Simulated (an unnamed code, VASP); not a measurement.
Ti3B4 in VASP and in the unnamed code

```
Ti B
1.0
     4.50367    0.00000    0.00000
     0.00000    4.50367    0.00000
     0.00000    0.00000    4.50367
Ti B
3 4
Direct
  0.50000 0.50000 0.00000
  0.00000 0.50000 0.50000
  0.50000 0.00000 0.50000
  0.50000 0.50000 0.50000
  0.50000 0.00000 0.00000
  0.00000 0.50000 0.00000
  0.00000 0.00000 0.50000
```

Change from the starting cell: species swapped into the W3N4 type (Pm-3m, No. 221).

Alike in both runs: task relaxation of cell and atoms; functional PBE; k mesh 8 × 8 × 8; occupations gaussian, width 0.1 eV; no spin polarisation.

|  | VASP | unnamed code |
| --- | --- | --- |
| version | VASP 6.6.1 | unnamed code |
| potentials or method | VASP PAW PBE potentials, release 64 (Ti_sv, B) | scalar-relativistic, plane waves, PAW |
| plane-wave cutoff (eV) | 600 | 420 |
| valence electrons in the cell | 48 | 48 |

|  | VASP | unnamed code | unnamed code less VASP |
| --- | --- | --- | --- |
| gap on the k mesh at the Fermi level, each at its own relaxed structure (eV) | none | none | - |
| relaxed volume (Å³/atom) | 13.05 | 13.05 | 0.000 |
| relaxed cell length with the largest relative difference (Å) | 4.504 | 4.504 | 0.0000 |

A gap of «none» marks a metal or a gap that the smearing closes.

Caveats: the relaxation stopped at its first step, so nothing moved.

Time and hardware:

- unnamed code: 7 s of wall time on 1 thread of an Intel Xeon 6975P-C (Granite Rapids), started by `dft run input.yaml --threads 1 --pin off --max-ram 2048MiB --backend cpu --events-out ev --progress --plain --runs-dir out`.

Each run was timed once on a host shared with other jobs, which can slow it. The unnamed code's time covers its whole relaxation, of 2 steps. The unnamed code was a development build.
